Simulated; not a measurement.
Here is an unrelaxed guess for PdPtSe4.

```yaml
crystal:
  lattice:
    - [5.83628, 0.00000, 0.00000]
    - [0.00000, 5.98421, 0.00000]
    - [0.00000, 0.00000, 8.24454]
  atoms:
    - { symbol: Pd, position: [0.50000, 0.00000, 0.50000] }
    - { symbol: Pd, position: [0.50000, 0.50000, 0.00000] }
    - { symbol: Pt, position: [0.00000, 0.50000, 0.50000] }
    - { symbol: Pt, position: [0.00000, 0.00000, 0.00000] }
    - { symbol: Se, position: [0.61051, 0.11863, 0.08995] }
    - { symbol: Se, position: [0.11051, 0.38137, 0.91005] }
    - { symbol: Se, position: [0.38949, 0.61863, 0.41005] }
    - { symbol: Se, position: [0.88949, 0.88137, 0.58995] }
    - { symbol: Se, position: [0.11051, 0.11863, 0.41005] }
    - { symbol: Se, position: [0.61051, 0.38137, 0.58995] }
    - { symbol: Se, position: [0.88949, 0.61863, 0.08995] }
    - { symbol: Se, position: [0.38949, 0.88137, 0.91005] }
```

All numbers below come from DFT PBE, scalar-relativistic, plane waves, PAW. Plane waves to 420 eV, a k mesh through Γ of 4×4×2 on the computed 12-atom cell and Gaussian smearing (0.10 eV); no spin polarisation.

Energies over the elements count from the elements' standard structures at the same level, with no fitted energy shifts.

Task: How far from equilibrium is it?

Result: The pressure is -1.5 GPa (the mean over three directions, positive in compression), the largest force is 0.35 eV/Å, and the energy is −0.28 eV/atom against the elements. The shortest distance is 2.42 Å.

Task: How much does it gain on relaxing, and where does it end?

Result: Relaxing gains under 0.03 eV/atom in 12 ionic steps and ends at −0.294 eV/atom on the finer mesh. The symmetry stays P2_1/c (No. 14). The volume per atom grows by 8.4 %, from 24.0 to 26.0 Å³. The shortest distance goes from 2.42 Å (Se–Se) to 2.43 Å (Se–Se). Conventional cell: a = 5.759 Å, b = 5.920 Å, c = 9.153 Å, β = 90.6°. Pd is surrounded by 4 Se at 2.46–2.47 Å; Pt is surrounded by 4 Se at 2.45 Å; Se on its first site has 1 Se at 2.43 Å, 1 Pt at 2.45 Å and 1 Pd at 2.46 Å; 1 more site not described.

The last run used a 6×6×4 mesh (in the run's order of axes) for its 12-atom cell and Gaussian smearing of 0.02 eV. No dispersion correction is applied, so the spacing and binding between layers, chains or molecules are poorly described. Spin–orbit coupling, which can matter for Pt, is left out. The reference form of Se is held partly by dispersion forces, which this level lacks. The relaxation can't lower the symmetry of the start. A structure relaxed within its symmetry needn't be a true minimum.

Wall time of the runs with 12 atoms in the input, where recorded: PBE single point, 7.3 s; PBE cell relaxation (2 runs), 65 s to 8.1 min each. They ran on 4 threads of Intel Xeon Platinum 8488C (Sapphire Rapids). Launch command: `dft run input.yaml --threads 4 --pin off --max-ram 8192MiB --backend cpu --events-out ev --progress --plain --runs-dir out`. This isn't a like-for-like benchmark. The hosts were shared with other jobs. The program was a development build.
